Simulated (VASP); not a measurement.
TeWSe: single point with PBEsol+D4

Slab: TeWSe, a slab with vacuum.

```
Se W Te
1.0
     3.41127    0.00000    0.00000
    -1.70564    2.95425    0.00000
     0.00000    0.00000   25.32000
Se W Te
1 1 1
Direct
  0.66667 0.33333 0.57856
  0.33333 0.66667 0.64191
  0.66667 0.33333 0.71504
```

The cell was built by a generator and needn't be a form met in nature.

* Program: VASP 6.6.1
* Task: single point
* Functional: PBEsol
* Dispersion: D4
* Potentials or basis: VASP PAW PBE potentials, release 64 (Se, W_sv, Te)
* Cutoff: 520 eV
* k mesh: 12 × 12 × 1
* Occupations: gaussian, width 0.04 eV
* Spin: no spin polarisation

```
Largest force              : 0.065 eV/Å
Band gap on the k mesh     : 1.38 eV, direct
Dispersion energy per atom : -0.207 eV
```

Forces in eV/Å, atoms in the order of the input:
```
Se   0.000  0.000 -0.065
W    0.000  0.000  0.020
Te   0.000  0.000  0.045
```

Levels at points of the mesh, in eV from the valence-band top:
```tsv
k point	band 9	band 10	band 11	band 12	band 13	band 14	band 15	band 16	band 17	band 18
(0.00, 0.00, 0.00)	-2.26	-2.19	-0.87	-0.87	-0.15	2.95	2.95	3.76	3.76	4.03
(0.50, 0.00, 0.00)	-3.85	-2.77	-1.89	-0.88	-0.58	2.15	2.36	3.24	4.15	4.35
```

Wall time 100 s on 1 thread of AMD EPYC 9R45 (Zen 5), on a shared host, peak memory 0.42 GiB.

Caveat: the PAW data sets were made with another functional, which shifts forces and pressure a little; spin-orbit coupling is left out, which moves the levels of the heavy elements. A hybrid or GW would open this gap; PBEsol tends to underestimate it.
